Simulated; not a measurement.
input.yaml

```yaml
crystal:
  lattice:
    - [4.8143865146, 0.0, 0.0]
    - [0.0, 4.8143865146, 0.0]
    - [0.0, 0.0, 4.8143865146]
  atoms:
    - { symbol: V, position: [0.0, 0.0, 0.0] }
    - { symbol: V, position: [0.5, 0.5, 0.5] }
    - { symbol: V, position: [0.25, 0.0, 0.5] }
    - { symbol: V, position: [0.75, 0.0, 0.5] }
    - { symbol: V, position: [0.5, 0.25, 0.0] }
    - { symbol: V, position: [0.5, 0.75, 1.0] }
    - { symbol: V, position: [1.0, 0.5, 0.25] }
    - { symbol: V, position: [1.0, 0.5, 0.75] }
hamiltonian:
  xc: revpbe
  pseudopotentials:
    kind: paw
    paw:
      V: "pseudopotentials/V.paw"
basis:
  ecutwfc: 420
  fft_grid_basis: typed
kpoints:
  mp_grid: { grid: [7, 7, 7], shift: [0, 0, 0] }
magnetization:
  spin_polarized: false
scf:
  occupations: { method: fermi_dirac, width: 0.1 }
output:
  write_density: true
  write_potential: true
  elf: true
  volumetric_format: npy
```

and its output:

```
Engine: dft, aarch64-unknown-linux-gnu
Pseudopotentials: kind: paw
Pseudopotential: V, paw, valence charge 13, recommended cutoff 420 eV (normal) 
Functional definition: revPBE
  parameter kappa = 1.245
  parameter beta = 0.06672455060314922
  exchange = pbe_x(kappa = kappa, mu = beta*pi^2/3)
  correlation = pbe_c(beta = beta)
Crystal: 8 atoms, lattice volume = 111.589 Å³
Basis set: ecut = 420 eV, 2109 PW (Γ)
Bands: 63, of which v1, the nominal top of the filled ones, is band 52 counted from 1 (51 counted from 0)
Symmetry: 48 space group operations
Space group: Pm-3n (ITA 223), of the structure as read, at distance tolerance 4.8e-5 Å
k-points: 20 of 343
Non-local potential: V, projectors of the file, l = 0: 3, l = 1: 2, l = 2: 3, l = 3: 1
PAW form: soft (Blöchl's): semilocal exchange-correlation on the pseudo side does not see the compensation charge
PAW frozen core: V, regenerated for the run's functional, and the local potential with it (the file was generated under x = pbe(κ = 0.804, μ = 0.2195149727645171), c = pbe(β = 0.06672455060314922))
PAW one-centre angular grid: V, 590 points (default); XC on 64 Gauss nodes
Initial density: superposition of atomic densities (neutral atoms: chi_scale 0, normalization atom), corrected by the library's trained network
Initial wavefunctions: pseudopotential atomic-orbital guess
Functional: x = revpbe(κ = 1.245, μ = 0.2195149727645171), c = pbe(β = 0.06672455060314922)
SCF iter   1: F=—  HF=-23324.320543 eV  |F-HF|=—  |Δ(HF+E_count)|=         —  Δρ=1.01e-2  dr2=8.69e-2  ethr=1.77e-3  ⟨swp⟩=5.8  Hψ=4344  notcnv=0
SCF iter   2: F=—  HF=-23324.310958 eV  |F-HF|=—  |Δ(HF+E_count)|=   9.59e-3  Δρ=4.74e-3  dr2=1.44e-2  ethr=8.36e-5  ⟨swp⟩=1.2  Hψ=1468  notcnv=0
SCF iter   3: F=—  HF=-23324.309888 eV  |F-HF|=—  |Δ(HF+E_count)|=   1.07e-3  Δρ=1.18e-3  dr2=5.85e-4  ethr=1.38e-5  ⟨swp⟩=2.0  Hψ=1599  notcnv=0
SCF iter   4: F=—  HF=-23324.310074 eV  |F-HF|=—  |Δ(HF+E_count)|=   1.87e-4  Δρ=2.31e-4  dr2=5.20e-5  ethr=5.63e-7  ⟨swp⟩=2.0  Hψ=1636  notcnv=0
SCF iter   5: F=—  HF=-23324.310072 eV  |F-HF|=—  |Δ(HF+E_count)|=   2.50e-6  Δρ=7.11e-5  dr2=3.19e-6  ethr=5.00e-8  ⟨swp⟩=2.0  Hψ=1726  notcnv=0
SCF iter   6: F=—  HF=-23324.310072 eV  |F-HF|=—  |Δ(HF+E_count)|=   3.02e-7  Δρ=2.13e-5  dr2=4.05e-7  ethr=3.07e-9  ⟨swp⟩=3.0  Hψ=2692  notcnv=0
SCF iter   7: F=-23324.310072 eV  HF=-23324.310072 eV  |F-HF|=9.71e-9  |Δ(HF+E_count)|=   2.91e-8  Δρ=5.44e-6  dr2=2.45e-8  ethr=9.62e-11  ⟨swp⟩=5.5  Hψ=3205  notcnv=0
SCF 1 converged in 7 iterations: F = -23324.310072 eV  dr2 = 2.45e-8
SCF converged after 7 iterations
Free energy (F): -23324.310072 eV
Harris-Foulkes:  -23324.310072 eV  (|F-HF|=9.71e-9)
Internal energy: -23323.945060 eV  (E = F + TS)
E sigma→0 (E₀):  -23324.127566 eV
Entropy (-TS):   -0.365012 eV (-45.626 meV/atom)
Fermi energy:    15.958533 eV
--- Per-component energies (eV) ---
  E_band       = -1228.825575
  E_kinetic    = 2684.247962
  E_local      = -7383.968607  (includes V_loc(G=0)·N_el)
  E_nonlocal   = -374.397511
  E_hartree    = 3370.277387
  E_xc         = -1043.365855
  E_vxc        = -1320.925753  (∫ρ·V_xc dr)
  E_paw        = -8923.375148  (= ΣΔE_a)
  E_vpaw       = -1574.347684  (= ΣTr[D̂ρ^β])
  E_aug_tail   = 0.002206  (compensation charges beyond the density's cutoff)
  E_ewald      = -11653.066829
  E_core_change = -0.298666  (= ΣΔE_core)
  E_smearing   = -0.365012  (= −TS)
  E_closure    = 0.000000  (closes the sum)
  Σ components = -23324.310072   (vs F -23324.310072, Δ=0.00e0)
--- Band table (eV; the first three rows and the last of 20) ---
  k-point 0: bands = ["-47.9866", "-47.8629", "-47.8629", "-47.8541", "-47.7854", "-47.6954", "-47.6954", "-47.6954", "-22.2275", "-22.2275", "-22.1271", "-21.9824", "-21.9824", "-21.9824", "-21.8039", "-21.8039", "-21.8039", "-21.5336", "-21.5336", "-21.5336", "-21.4651", "-21.4651", "-21.4651", "-21.4275", "-21.4275", "-21.4275", "-21.3784", "-21.3784", "-21.3784", "-21.0559", "-21.0559", "-21.0559", "9.4397", "13.0346", "13.0346", "13.6417", "13.9688", "13.9688", "13.9688", "14.4483", "14.4483", "14.4483", "14.5535", "14.8701", "14.8701", "14.8701", "15.2577", "15.2577", "15.2577", "15.2656", "15.3536", "15.3536", "15.9788", "15.9788", "16.5659", "16.5659", "16.5659", "17.7785", "17.7785", "17.7785", "17.8787", "17.8787", "17.8787"]
  k-point 1: bands = ["-47.9798", "-47.8666", "-47.8569", "-47.8535", "-47.7874", "-47.7036", "-47.6954", "-47.6954", "-22.2334", "-22.2030", "-22.1092", "-21.9785", "-21.9785", "-21.9509", "-21.8162", "-21.8162", "-21.7764", "-21.5302", "-21.5267", "-21.5267", "-21.4856", "-21.4856", "-21.4685", "-21.4401", "-21.4095", "-21.4063", "-21.4063", "-21.3766", "-21.3766", "-21.1140", "-21.0566", "-21.0566", "9.5978", "12.9051", "13.1500", "13.3418", "13.9091", "13.9091", "14.3142", "14.4260", "14.4260", "14.4328", "14.4717", "14.7357", "14.9141", "14.9141", "14.9675", "15.1763", "15.3245", "15.3245", "15.5906", "15.6130", "15.9890", "16.0163", "16.5587", "16.5587", "16.7070", "17.3641", "17.7354", "17.7354", "17.7689", "17.9374", "17.9906"]
  k-point 2: bands = ["-47.9610", "-47.8822", "-47.8470", "-47.8421", "-47.7906", "-47.7259", "-47.6954", "-47.6954", "-22.2417", "-22.2016", "-21.9872", "-21.9702", "-21.9702", "-21.8634", "-21.8392", "-21.8392", "-21.7080", "-21.5416", "-21.5416", "-21.5208", "-21.4963", "-21.4825", "-21.4825", "-21.4781", "-21.4777", "-21.3828", "-21.3828", "-21.3715", "-21.3715", "-21.2748", "-21.0582", "-21.0582", "10.0553", "12.4476", "13.0203", "13.3293", "13.8147", "13.8147", "14.1836", "14.3067", "14.3067", "14.5227", "14.5410", "14.8202", "14.9917", "15.0350", "15.0350", "15.1043", "15.5689", "15.5689", "15.6297", "15.8394", "16.0215", "16.2338", "16.4703", "16.4703", "16.9042", "17.0310", "17.5664", "17.5664", "17.7419", "18.0244", "18.2458"]
  k-point 19: bands = ["-47.8606", "-47.8564", "-47.8090", "-47.8078", "-47.8078", "-47.7699", "-47.7699", "-47.7634", "-21.9225", "-21.9205", "-21.9205", "-21.8321", "-21.8321", "-21.8186", "-21.7186", "-21.6957", "-21.6058", "-21.6058", "-21.5859", "-21.5129", "-21.5129", "-21.5085", "-21.5085", "-21.4887", "-21.4887", "-21.4752", "-21.4714", "-21.4482", "-21.4482", "-21.4379", "-21.4250", "-21.4250", "12.6670", "12.9959", "12.9959", "13.1803", "13.2767", "13.2767", "13.5514", "13.5712", "14.6833", "14.6833", "14.7099", "14.7099", "15.3098", "15.3098", "15.4091", "15.4146", "15.4239", "15.4239", "15.6247", "15.7418", "15.7418", "16.1372", "16.3230", "16.3230", "17.3863", "17.3863", "17.7223", "17.8358", "18.0713", "18.0713", "18.3260"]
```

Launched by

```sh
dft run input.yaml --threads 4 --pin off --max-ram 8192MiB --backend cpu --events-out ev --progress --plain --runs-dir out
```

On 4 threads of Arm Neoverse V1 (shared host) this took about 3.3 s of wall time and 12 s of CPU time, with 0.51 GiB at the peak.
